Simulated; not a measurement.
A plane-wave DFT run (scalar-relativistic PAW potentials unless the input names others): input and command.

```yaml
crystal:
  lattice:
    - [5.9340555926, 0.0, 0.0]
    - [0.0, 5.9340555926, 0.0]
    - [0.0, 0.0, 5.9340555926]
  atoms:
    - { symbol: Na, position: [0.0, 0.0, 0.0] }
    - { symbol: Na, position: [0.5, 0.5, 0.5] }
    - { symbol: Sc, position: [0.0, 0.5, 0.25] }
    - { symbol: Sc, position: [0.0, 0.5, 0.75] }
    - { symbol: Sc, position: [0.25, 0.0, 0.5] }
    - { symbol: Sc, position: [0.75, 0.0, 0.5] }
    - { symbol: Sc, position: [0.5, 0.75, 0.0] }
    - { symbol: Sc, position: [0.5, 0.25, 0.0] }
basis:
  ecutwfc: 420
kpoints:
  mp_grid: { grid: [6, 6, 6] }
hamiltonian:
  xc: pbe
  pseudopotentials: { kind: paw, source: jth }
scf:
  occupations: { method: gaussian, width: 0.1 }
output:
  forces: true
  eigenvalues: true
  stress: true
```

```bash
dft run input.yaml --threads 1 --pin off --max-ram 2560MiB --backend cpu --events-out ev --progress --plain --runs-dir out
```

Abridged log:
```
Warning: basis.ecutwfc = 420 eV is below the records' recommended 1440 eV, and the density's cutoff is lower with it unless basis.ecutrho_ratio is high enough to keep the records' density cutoff: compare with a run at a higher cutoff
Warning: <dir> the checks of this Na dataset prove no rule for summing its radial tables, as where they were carried onto another mesh than they were made on, and Gregory's rule is taken, under which a leading mesh point left out moves its sums only by what lay on the interval it spanned. ...
Warning: <dir> the checks of this Sc dataset prove no rule for summing its radial tables, as where they were carried onto another mesh than they were made on, and Gregory's rule is taken, under which a leading mesh point left out moves its sums only by what lay on the interval it spanned. ...
Basis set: ecut = 420 eV, 4067 PW (Γ), exchange–correlation on 80×80×80 points (8 copies of the dense FFT grid, shifted against one another)
Bands: 51, of which v1, the nominal top of the filled ones, is band 42 counted from 1 (41 counted from 0)
Symmetry: 48 space group operations
k-points: 20 of 216
SCF iter   1: F=—  HF=-15782.770951 eV  |F-HF|=—  |Δ(HF+E_count)|=         —  Δρ=2.91e-2  dr2=2.13e0  ethr=3.10e-3  ⟨swp⟩=3.0  Hψ=3950  notcnv=0
SCF iter   2: F=—  HF=-15782.370018 eV  |F-HF|=—  |Δ(HF+E_count)|=   4.01e-1  Δρ=1.57e-2  dr2=7.05e-1  ethr=2.54e-3  ⟨swp⟩=2.0  Hψ=1412  notcnv=0  defer=11
SCF iter   3: F=—  HF=-15782.230661 eV  |F-HF|=—  |Δ(HF+E_count)|=   1.39e-1  Δρ=3.77e-3  dr2=3.12e-2  ethr=8.39e-4  ⟨swp⟩=3.2  Hψ=1494  notcnv=0  defer=11
SCF iter   4: F=—  HF=-15782.230091 eV  |F-HF|=—  |Δ(HF+E_count)|=   5.70e-4  Δρ=1.39e-3  dr2=3.32e-3  ethr=3.71e-5  ⟨swp⟩=3.0  Hψ=2022  notcnv=0  defer=11
SCF iter   5: F=—  HF=-15782.229382 eV  |F-HF|=—  |Δ(HF+E_count)|=   7.08e-4  Δρ=4.15e-4  dr2=3.38e-4  ethr=3.95e-6  ⟨swp⟩=2.0  Hψ=1815  notcnv=0  defer=11
SCF iter   6: F=—  HF=-15782.229370 eV  |F-HF|=—  |Δ(HF+E_count)|=   1.25e-5  Δρ=1.07e-4  dr2=3.16e-5  ethr=4.02e-7  ⟨swp⟩=2.5  Hψ=1810  notcnv=0  defer=11
SCF iter   7: F=—  HF=-15782.229399 eV  |F-HF|=—  |Δ(HF+E_count)|=   2.94e-5  Δρ=2.88e-5  dr2=3.52e-6  ethr=3.76e-8  ⟨swp⟩=2.0  Hψ=1361  notcnv=0  defer=10
SCF iter   8: F=—  HF=-15782.229398 eV  |F-HF|=—  |Δ(HF+E_count)|=   6.16e-7  Δρ=6.75e-6  dr2=1.58e-7  ethr=4.19e-9  ⟨swp⟩=2.0  Hψ=1227  notcnv=0  defer=10
SCF iter   9: F=-15782.229398 eV  HF=-15782.229398 eV  |F-HF|=1.87e-9  |Δ(HF+E_count)|=   3.48e-8  Δρ=1.73e-6  dr2=8.67e-9  ethr=1.19e-10  ⟨swp⟩=8.2  Hψ=3596  notcnv=0
SCF 1 converged in 9 iterations: F = -15782.229398 eV  dr2 = 8.67e-9
SCF converged after 9 iterations
Free energy (F): -15782.229398 eV
Harris-Foulkes:  -15782.229398 eV  (|F-HF|=1.87e-9)
Internal energy: -15782.135384 eV  (E = F + TS)
E sigma→0 (E₀):  -15782.182391 eV
Entropy (-TS):   -0.094014 eV (-11.752 meV/atom)
Fermi energy:    7.349112 eV
--- Forces (eV/Å), atoms counted from 1 ---
  atom   1  Na     0.00000000     0.00000000     0.00000000
  atom   2  Na     0.00000000     0.00000000     0.00000000
  atom   3  Sc     0.00000000     0.00000000     0.00000000
  atom   4  Sc     0.00000000     0.00000000     0.00000000
  atom   5  Sc     0.00000000     0.00000000     0.00000000
  atom   6  Sc     0.00000000     0.00000000     0.00000000
  atom   7  Sc     0.00000000     0.00000000     0.00000000
  atom   8  Sc     0.00000000     0.00000000     0.00000000
--- Stress (GPa, compression-positive) ---
        0.029822       0.000000       0.000000
        0.000000       0.029822       0.000000
        0.000000       0.000000       0.029822
  P = ⅓ Tr σ = 0.0298 GPa (0.298 kbar)
```

Apart from outputs, empty bands and the relaxation, which only the reference makes, the input differs from a reference run on usual settings in hamiltonian.pseudopotentials: not typed → {"kind": "paw", "source": "jth"}. The reference, at the same geometry, ended its own course with pressure -0.01 GPa, largest force 0.000 eV/Å, no gap on the mesh. This run converged in 9 SCF iterations with a total energy on another zero, pressure 0.03 GPa, largest force 0.000 eV/Å, no gap on the mesh. Its cutoff is looser than usual. The Hamiltonian differs as well, so the change in the result can't be put down to that alone.

The run took 8.6 s on 1 thread of Intel(R) Xeon(R) Platinum 8488C (Sapphire Rapids), with other jobs on the host, peak memory 0.49 GiB.